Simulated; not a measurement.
Theory: DFT PBE, scalar-relativistic, plane waves, PAW. Settings: cutoff 420 eV, Γ-centred meshes spaced at most about 0.3 Å⁻¹, and about 0.25 Å⁻¹ or finer for metals (2π included), Gaussian smearing. No spin polarisation.

All energies are static (0 K, no zero-point motion).

Task: Order these relaxed structures of TaGeMo3 by energy, lowest first, with the energy over the lowest of them.
A. Space group Pm-3m (No. 221), cubic, a = 4.560 Å. Ta is surrounded by 12 Mo at 3.22 Å; Ge has 6 Mo at 2.28 Å; around Mo lie 2 Ge at 2.28 Å, 4 Ta at 3.22 Å and 8 Mo at 3.22 Å.
B. Space group P-6m2 (No. 187), hexagonal, a = 4.476 Å, c = 5.189 Å. Ta is surrounded by 3 Mo at 2.58 Å and 6 Mo at 2.93 Å; Ge is surrounded by 2 Mo at 2.59 Å, 6 Mo at 2.86 Å and 6 Ta at 3.66 Å; Mo on a site of symmetry 3m is surrounded by 1 Mo at 2.43 Å, 1 Mo at 2.76 Å, 3 Ge at 2.86 Å, 3 Ta at 2.93 Å and 3 Mo at 2.93 Å; around Mo on a site of symmetry -6m2 lie 3 Ta at 2.58 Å, 2 Ge at 2.59 Å and 6 Mo at 2.93 Å.

Result: B (0 meV/atom), A (689 meV/atom). Forms: B P-6m2; A antiperovskite type, Pm-3m. Counting Mo or Ta atoms around Ge (for each partner element, those within 1.25 times its shortest distance or 1.15 times the sum of covalent radii, where it is the nearest in units of that sum or under 1.3; a plus sign parts groups by distance over the sum of covalent radii): B has Ge 8+6; A has Ge 6. Both come from invented guesses. Even the lowest of the cells shown lies +0.54 eV/atom against the elements.

Spin–orbit coupling, which can matter for Ta, is left out. Cells relaxed within their symmetry can be saddle points. Some types were kept out of the candidates beforehand, so the set may lack a known form.
